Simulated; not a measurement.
Input

```yaml
crystal:
  lattice:
    - [0.0, 2.730930277, 2.730930277]
    - [2.730930277, 0.0, 2.730930277]
    - [2.730930277, 2.730930277, 0.0]
  atoms:
    - { symbol: Re, position: [0.125, 0.125, 0.125] }
    - { symbol: Re, position: [0.875, 0.875, 0.875] }
hamiltonian:
  xc: r2scan
  pseudopotentials:
    kind: paw
    paw:
      Re: "pseudopotentials/Re.paw"
basis:
  ecutwfc: 500
  fft_grid_basis: typed
kpoints:
  mp_grid: { grid: [11, 11, 11], shift: [0, 0, 0] }
magnetization:
  spin_polarized: false
scf:
  occupations: { method: fermi_dirac, width: 0.1 }
  lower_state_search: "off"
output:
  stress: true
```

Output

```
Engine: dft, x86_64-unknown-linux-gnu
Pseudopotentials: kind: paw
Pseudopotential: Re, paw, valence charge 15, recommended cutoff 500 eV (meta_gga) 
Functional definition: r2SCAN
  parameter k0 = 0.174
  parameter k1 = 0.065
  parameter a1 = 4.9479
  exchange = r2scan_x(k0 = k0, k1 = k1, a1 = a1)
  correlation = r2scan_c
Crystal: 2 atoms, lattice volume = 40.734 Å³
Basis set: ecut = 500 eV, 1037 PW (Γ), exchange–correlation on 120×120×120 points (64 copies of the dense FFT grid, shifted against one another)
Bands: 19, of which v1, the nominal top of the filled ones, is band 15 counted from 1 (14 counted from 0)
Symmetry: 48 space group operations
Space group: Fd-3m (ITA 227), of the structure as read, at distance tolerance 3.4e-5 Å
k-points: 56 of 1331
Non-local potential: Re, projectors of the file, l = 0: 3, l = 1: 2, l = 2: 2, l = 3: 1
PAW form: soft (Blöchl's): semilocal exchange-correlation on the pseudo side does not see the compensation charge
PAW frozen core: Re, regenerated for the run's functional (the file was generated under x = pbe(κ = 0.804, μ = 0.2195149727645171), c = pbe(β = 0.06672455060314922))
PAW one-centre angular grid: Re, 590 points (default); XC on 160 Gauss nodes
Initial density: superposition of atomic densities (neutral atoms: chi_scale 0, normalization atom), corrected by the library's trained network
Initial wavefunctions: pseudopotential atomic-orbital guess
Functional: x = r2scan, c = r2scan; τ floored in thin density (d = 2e-4 eV/Å³)
SCF iter   1: F=-21758.199158 eV  HF=-21758.171586 eV  |F-HF|=2.76e-2  |Δ(HF+E_count)|=         —  Δρ=9.56e-3  dr2=3.49e-2  dr2_τ=1.90e-1  ethr=1.77e-3  ⟨swp⟩=5.1  Hψ=4985  notcnv=0
SCF iter   2: F=-21758.209263 eV  HF=-21758.213987 eV  |F-HF|=4.72e-3  |Δ(HF+E_count)|=   4.24e-2  Δρ=5.82e-3  dr2=1.16e-2  dr2_τ=4.95e-4  ethr=1.16e-4  ⟨swp⟩=2.5  Hψ=2108  notcnv=0
SCF iter   3: F=-21758.212787 eV  HF=-21758.212664 eV  |F-HF|=1.22e-4  |Δ(HF+E_count)|=   1.32e-3  Δρ=7.65e-4  dr2=1.20e-4  dr2_τ=5.35e-5  ethr=3.87e-5  ⟨swp⟩=2.0  Hψ=1682  notcnv=0
SCF iter   4: F=-21758.212803 eV  HF=-21758.212797 eV  |F-HF|=6.61e-6  |Δ(HF+E_count)|=   1.33e-4  Δρ=2.15e-4  dr2=1.81e-5  dr2_τ=3.67e-6  ethr=3.99e-7  ⟨swp⟩=2.0  Hψ=2027  notcnv=0
SCF iter   5: F=-21758.212806 eV  HF=-21758.212804 eV  |F-HF|=1.59e-6  |Δ(HF+E_count)|=   7.42e-6  Δρ=6.34e-5  dr2=8.36e-7  dr2_τ=1.58e-7  ethr=6.04e-8  ⟨swp⟩=2.0  Hψ=1449  notcnv=0
SCF iter   6: F=-21758.212806 eV  HF=-21758.212806 eV  |F-HF|=1.14e-7  |Δ(HF+E_count)|=   1.76e-6  Δρ=1.81e-5  dr2=8.31e-8  dr2_τ=1.26e-8  ethr=3.33e-10  ⟨swp⟩=5.0  Hψ=4087  notcnv=0
SCF 1 converged in 6 iterations: F = -21758.212806 eV  dr2 = 8.31e-8
SCF converged after 6 iterations
Free energy (F): -21758.212806 eV
Harris-Foulkes:  -21758.212806 eV  (|F-HF|=1.14e-7)
Internal energy: -21758.177824 eV  (E = F + TS)
E sigma→0 (E₀):  -21758.195315 eV
Entropy (-TS):   -0.034982 eV (-17.491 meV/atom)
Fermi energy:    15.833616 eV
--- Per-component energies (eV) ---
  E_band       = -400.492286
  E_kinetic    = 1087.222565
  E_local      = -2542.618001  (includes V_loc(G=0)·N_el)
  E_nonlocal   = 107.625015
  E_hartree    = 939.401517
  E_xc         = -771.810171
  E_vxc        = -678.349851  (∫ρ·V_xc dr)
  E_paw        = -17381.663022  (= ΣΔE_a)
  E_vpaw       = -288.710510  (= ΣTr[D̂ρ^β])
  E_aug_tail   = -0.000072  (compensation charges beyond the density's cutoff)
  E_vtau       = 35.540253  (kinetic-family band-sum trace: ∫τ·v_τ [+ j·A + Jᵃ·Aᵃ] dr)
  E_ewald      = -3195.393914
  E_core_change = -0.941741  (= ΣΔE_core)
  E_smearing   = -0.034982  (= −TS)
  E_closure    = 0.000000  (closes the sum)
  Σ components = -21758.212806   (vs F -21758.212806, Δ=0.00e0)
--- Stress (GPa, compression-positive) ---
       18.687171       0.000000      -0.000000
        0.000000      18.687171       0.000000
        0.000000      -0.000000      18.687171
  P = ⅓ Tr σ = 18.6872 GPa (186.872 kbar)
```

Command:

```sh
dft run input.yaml --threads 1 --pin off --max-ram 3584MiB --backend cpu --events-out ev --progress --plain --runs-dir out
```

On 1 thread of Intel(R) Xeon(R) Platinum 8259CL CPU @ 2.50GHz (Skylake/Cascade Lake) (shared host) this took about 6.8 s of wall time and 6.6 s of CPU time.
